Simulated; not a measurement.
# In3GaN4: the band gap up the ladder of functionals

One table from this session's results is given with a row withheld; the runs are named, their logs left out.

Code: an electronic-structure code. PAW datasets, plane waves. (Calculated; spin-unpolarised; the phase may be known or hypothetical.)

### Starting point

The cell was relaxed beforehand with r2SCAN.

The symmetry is P3m1 (No. 156, trigonal); conventional cell a = 3.455 Å, c = 11.248 Å, 14.54 Å³ an atom. Near Ga stand 4 N at 1.93–2.07 Å; near In stand 4 N at 2.13–2.16 Å; near In stand 4 N at 2.14–2.18 Å; near N stand 1 Ga at 1.93 Å and 3 In at 2.13 Å.

Coordinates:

```xyz
8
Lattice="3.4551 0.0000 0.0000 -1.7275 2.9922 0.0000 0.0000 0.0000 11.2484" Properties=species:S:1:pos:R:3 pbc="T T T"
Ga    0.0000    1.9948    0.0263
In    0.0000    1.9948    5.6164
In    1.7275    0.9974    2.6976
In    1.7275    0.9974    8.5374
N     0.0000    1.9948    1.9536
N     0.0000    1.9948    7.7745
N     1.7275    0.9974    4.8559
N     1.7275    0.9974   10.7200
```

Set-up of the first run:

File input.yaml:

```yaml
crystal:
  lattice:
    - [3.4550712811, 0.0, 0.0]
    - [-1.7275356405, 2.9921795013, 0.0]
    - [0.0, 0.0, 11.2484390559]
  atoms:
    - { symbol: Ga, position: [0.3333333333, 0.6666666667, 0.0023381472] }
    - { symbol: In, position: [0.3333333333, 0.6666666667, 0.49930485] }
    - { symbol: In, position: [0.6666666667, 0.3333333333, 0.239819089] }
    - { symbol: In, position: [0.6666666667, 0.3333333333, 0.758985995] }
    - { symbol: "N", position: [0.3333333333, 0.6666666667, 0.1736736106] }
    - { symbol: "N", position: [0.3333333333, 0.6666666667, 0.6911605918] }
    - { symbol: "N", position: [0.6666666667, 0.3333333333, 0.4316973544] }
    - { symbol: "N", position: [0.6666666667, 0.3333333333, 0.9530203619] }
kpoints:
  mp_grid: { grid: [12, 12, 2] }
  band_path:
    path:
      - [[0.0, 0.0, 0.0], [0.5, -2.092732532869e-17, 2.426422926325e-33], [0.3333333333333, 0.3333333333333, 5.309611986221e-33], [0.0, 0.0, 0.0], [-2.606670378993e-52, 5.929312562789e-50, 0.5], [0.5, -2.092732532869e-17, 0.5], [0.3333333333333, 0.3333333333333, 0.5], [-2.606670378993e-52, 5.929312562789e-50, 0.5]]
      - [[0.5, -2.092732532869e-17, 0.5], [0.5, -2.092732532869e-17, 2.426422926325e-33]]
      - [[0.3333333333333, 0.3333333333333, 0.5], [0.3333333333333, 0.3333333333333, 5.309611986221e-33]]
    npoints: 10
hamiltonian:
  xc: pbe
scf:
  occupations: { method: fermi_dirac, width: 0.02 }
  n_extra_bands: 6
output:
  forces: true
  stress: true
  eigenvalues: true
```

Started as:

```sh
$ dft run input.yaml --threads 4 --pin off --max-ram 6451MiB --backend cpu --events-out ev --progress --plain --runs-dir out
```

Among the steps run: PBE bands along the symmetry lines; r2SCAN; Single point with HSE06; Single point with PBE+SOC.

One of the session's tables, all rows but one given; the rest of the session is left out.

| level | gap (eV) |
| --- | --- |
| PBE | 0.00 |
| r2SCAN | 0.28 |
| HSE06 | ? |
| PBE+SOC | 0.00 |

Q: Estimate the row for HSE06 from the others.

As computed: gap (eV): 0.96. In the column «gap (eV)» it is the highest.

Meshes: PBE 12×12×2, r2SCAN 12×12×2, HSE06 6×6×2, PBE+SOC 12×12×2

PBE finds no gap, while r2SCAN, HSE06 open one of up to 0.96 eV: the level of theory decides whether this is called a metal.

To keep in mind: Warnings in the runs' records: stress scf threshold loose, stress exchange threshold loose.

Timing: 4 timed runs behind this (inputs of 8 atoms) took 9.1 s to 1.9 min of wall time each, on 4 threads of Intel Xeon Platinum 8175M (Skylake/Cascade Lake). Among them: PBE band structure, 9.1 s; r2SCAN single point, 14 s; HSE06 single point, 1.9 min. This isn't a like-for-like benchmark. The hosts were shared, so the times are rough. The program was a development build.
